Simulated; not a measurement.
The computed numbers are results of PBEsol, scalar-relativistic (no spin polarisation) in a plane-wave PAW code at 420 eV, Γ-centred 12×12×12 mesh, 0.05 eV Gaussian smearing; PAW files: the program's generated set soft_2.

A crystal of composition XC2, relaxed at this level of theory, gives this pattern between 10° and 80°.

Cu Kα1 powder pattern (kinematic, no thermal factors).
2θ (°) (relative intensity): 30.56 (33), 30.99 (100), 38.37 (43), 49.83 (35), 54.59 (29), 55.39 (15), 63.62 (3), 64.59 (16), 64.84 (27), 76.80 (8)

Problem. Which lattice and cell does the pattern come from?

Solution. Tetragonal, space group I4/mmm (No. 139), a = 3.315 Å, b = 3.315 Å, c = 5.846 Å, α = 90.00°, β = 90.00°, γ = 90.00°. The line positions fix the lattice at most, not the space group, and lines under 1 % of the strongest aren't listed; this is the group of the computed cell.

A compound XC2 has these computed properties.

* Band gap: zero (metallic)
* Density of states at the Fermi level: 0.29 states/(eV·atom)
* f electrons (orthogonalised atomic orbitals): X 13.99
* Formation energy from the elements (0 K, uncorrected): -0.01 eV/atom
* Bulk modulus (Birch–Murnaghan): 205 GPa
* Pressure derivative B0′: 4.4

Sites: X on 2a, C on 4e.

Problem. Which element is X?
A. W
B. Hf
C. Lu
D. Ta

Solution. B. X is Hf, so the compound is HfC2.

This is a trial structure made by placing the elements on a prototype's sites, so it needn't be the stable form.

Spin–orbit coupling, which matters for such heavy elements, is left out.

Wall times with 3 atoms in the input, where recorded: PBEsol single point, 13 s; PBEsol fixed-volume relaxation (4 runs), 14 to 15 s each. They ran on 4 threads (processor not recorded). This isn't a like-for-like benchmark. The program was a development build.
